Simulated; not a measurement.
input.yaml

```yaml
crystal:
  lattice:
    - [1.7440683199, 0.0, 0.0]
    - [0.0, 1.7440683199, 0.0]
    - [0.0, 0.0, 1.7440683199]
  atoms:
    - { symbol: C, position: [0.0, 0.0, 0.0] }
hamiltonian:
  xc: pbe
  pseudopotentials:
    kind: paw
    paw:
      C: "pseudopotentials/C.paw"
basis:
  ecutwfc: 420
  fft_grid_basis: typed
kpoints:
  mp_grid: { grid: [29, 29, 29], shift: [0, 0, 0] }
magnetization:
  spin_polarized: false
scf:
  occupations: { method: fermi_dirac, width: 0.1 }
output:
  stress: true
```

and its output:

```
Engine: dft, x86_64-unknown-linux-gnu
Pseudopotentials: kind: paw
Pseudopotential: C, paw, valence charge 4, recommended cutoff 420 eV (normal) 
Functional definition: PBE
  parameter kappa = 0.804
  parameter beta = 0.06672455060314922
  exchange = pbe_x(kappa = kappa, mu = beta*pi^2/3)
  correlation = pbe_c(beta = beta)
Crystal: 1 atoms, lattice volume = 5.305 Å³
Basis set: ecut = 420 eV, 93 PW (Γ)
Bands: 6, of which v1, the nominal top of the filled ones, is band 2 counted from 1 (1 counted from 0)
Symmetry: 48 space group operations
Space group: Pm-3m (ITA 221), of the structure as read, at distance tolerance 1.7e-5 Å
k-points: 680 of 24389
Non-local potential: C, projectors of the file, l = 0: 2, l = 1: 2, l = 2: 1
PAW form: soft (Blöchl's): semilocal exchange-correlation on the pseudo side does not see the compensation charge
PAW one-centre angular grid: C, 110 points (default); XC on 64 Gauss nodes
Initial density: superposition of atomic densities (neutral atoms: chi_scale 0, normalization atom), corrected by the library's trained network
Initial wavefunctions: pseudopotential atomic-orbital guess
Functional: x = pbe(κ = 0.804, μ = 0.2195149727645171), c = pbe(β = 0.06672455060314922)
SCF iter   1: F=—  HF=-248.166595 eV  |F-HF|=—  |Δ(HF+E_count)|=         —  Δρ=8.91e-3  dr2=1.39e-3  ethr=1.77e-3  ⟨swp⟩=5.0  Hψ=32022  notcnv=0
SCF iter   2: F=—  HF=-248.166692 eV  |F-HF|=—  |Δ(HF+E_count)|=   9.66e-5  Δρ=4.09e-3  dr2=2.47e-4  ethr=3.47e-5  ⟨swp⟩=1.0  Hψ=9520  notcnv=0
SCF iter   3: F=—  HF=-248.166828 eV  |F-HF|=—  |Δ(HF+E_count)|=   1.36e-4  Δρ=4.01e-4  dr2=1.70e-6  ethr=6.17e-6  ⟨swp⟩=1.9  Hψ=5070  notcnv=0
SCF iter   4: F=—  HF=-248.166830 eV  |F-HF|=—  |Δ(HF+E_count)|=   2.83e-6  Δρ=2.74e-5  dr2=1.26e-8  ethr=4.26e-8  ⟨swp⟩=2.0  Hψ=5340  notcnv=0
iter 5 did not close the SCF: its close was put off for the readings that it lacked (scf_convergence_deferred on its scf_iter line)
SCF iter   5: F=-248.166830 eV  HF=-248.166830 eV  |F-HF|=1.20e-11  |Δ(HF+E_count)|=   3.23e-9  Δρ=1.19e-6  dr2=4.88e-11  ethr=3.16e-10  ⟨swp⟩=2.1  Hψ=5387  notcnv=0
SCF iter   6: F=-248.166830 eV  HF=-248.166830 eV  |F-HF|=2.27e-13  |Δ(HF+E_count)|=  1.92e-11  Δρ=2.08e-7  dr2=1.58e-12  ethr=1.22e-12  ⟨swp⟩=1.0  Hψ=11488  notcnv=0
SCF 1 converged in 6 iterations: F = -248.166830 eV  dr2 = 1.58e-12
SCF converged after 6 iterations
Free energy (F): -248.166830 eV
Harris-Foulkes:  -248.166830 eV  (|F-HF|=2.27e-13)
Internal energy: -248.158937 eV  (E = F + TS)
E sigma→0 (E₀):  -248.162884 eV
Entropy (-TS):   -0.007894 eV (-7.894 meV/atom)
Fermi energy:    15.541521 eV
--- Per-component energies (eV) ---
  E_band       = 25.893807
  E_kinetic    = 88.977090
  E_local      = -35.499459  (includes V_loc(G=0)·N_el)
  E_nonlocal   = 26.941367
  E_hartree    = 5.566014
  E_xc         = -48.243073
  E_vxc        = -59.917691  (∫ρ·V_xc dr)
  E_paw        = -98.495022  (= ΣΔE_a)
  E_vpaw       = -5.739528  (= ΣTr[D̂ρ^β])
  E_aug_tail   = 0.000007  (compensation charges beyond the density's cutoff)
  E_ewald      = -187.405860
  E_smearing   = -0.007894  (= −TS)
  E_closure    = 0.000000  (closes the sum)
  Σ components = -248.166830   (vs F -248.166830, Δ=0.00e0)
--- Stress (GPa, compression-positive) ---
       18.075250      -0.000000       0.000000
       -0.000000      18.075250      -0.000000
        0.000000       0.000000      18.075250
  P = ⅓ Tr σ = 18.0752 GPa (180.752 kbar)
```

Timing: the PBE equation of state behind this took 3.7 s of wall time on one thread (processor not recorded). The program was a development build.
